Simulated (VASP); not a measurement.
The system is Te2Pd.

```
CELL_PARAMETERS angstrom
0.00000 3.33749 3.33749
3.33749 0.00000 3.33749
3.33749 3.33749 0.00000
ATOMIC_POSITIONS crystal
Pd 0.00000 0.00000 0.00000
Te 0.25000 0.25000 0.25000
Te 0.75000 0.75000 0.75000
```

Measurements of this composition are mostly on another form, of space group No. 164.

Base run:

| Item | Value |
| --- | --- |
| Program | VASP 6.6.1 |
| Functional | PBEsol |
| Potentials or basis | VASP PAW PBE potentials, release 64 (Pd, Te) |
| Cutoff | 520 eV |
| k mesh | 5 × 5 × 5 |
| Occupations | gaussian, width 0.05 eV |
| Spin | collinear spin, ferromagnetic start |
| Starting moments | [0.5, 0.0, 0.0] μB |
| Hubbard terms | Pd d U = 7 eV |

Its results: band gap on the k mesh none (metal or under the smearing width); pressure -4.8 GPa; net moment 0.00 μB per cell.

Question: The run is repeated on the same cell with these changes: hubbard terms from Pd d U = 7 eV to Pd d U = 2 eV. What comes out?

Answer: Band gap on the k mesh none (metal or under the smearing width); pressure -1.5 GPa; net moment 0.00 μB per cell.

Caveats: the PAW data sets were made with another functional, which shifts forces and pressure a little; the U is typed as a test and isn't derived for this compound.

Cost: of two timed runs behind this (PBEsol+U single point; inputs of 3 atoms), the shorter took 19 s of wall time and the longer 22 s, on one MPI rank of Intel Xeon Platinum 8559C (Emerald Rapids). Launch command: `mpirun -np 1 vasp_std > vasp.out`. The hosts were shared, so the times are rough.
